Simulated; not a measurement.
## Two states of LaTiO3

```
Ti O La
1.0
     4.12989    0.00000    0.00000
     0.00000    4.12989    0.00000
     0.00000    0.00000    4.12989
Ti O La
1 3 1
Direct
  0.00000 0.00000 0.00000
  0.50000 0.00000 0.00000
  0.00000 0.50000 0.00000
  0.00000 0.00000 0.50000
  0.50000 0.50000 0.50000
```

Method: PBE, with U_eff = 3.61 eV on Ti d (all-electron-ortho-atomic projectors); PAW, plane waves to 420 eV, 6×6×6 Γ-centred mesh, fermi-dirac occupations (width 0.0343 eV), atoms fixed.

State A: no moments (no spin polarisation). State B: Ti1 up (collinear spin).

Question: Which state is lower, and how do they differ?

Answer: State B is lower by 91.7 meV an atom at zero smearing; in free energy at this smearing B lies -90.3 meV an atom from A.

```tsv
state	free energy (meV/atom)	largest moment in a small sphere (μB)	net moment (μB/cell)	gap on mesh (eV)	pressure (GPa)	largest force (eV/Å)
A	90.3	0.00	0.00	metal	-16.6	0.00
B	0.0	0.69	1.00	0.08	-12.2	0.00
```

Origin: a known structure type with other elements, at an estimated volume, so it need not be a known compound. Caveats: atoms or cell far from equilibrium; the gap is not wide against the smearing; odd electron count without spin polarisation, so a magnetic state may lie lower.

Timing: of two timed runs behind this (inputs of 5 atoms), the shorter took 31 s of wall time and the longer 96 s, on one thread (processor not recorded). The program was a development build.
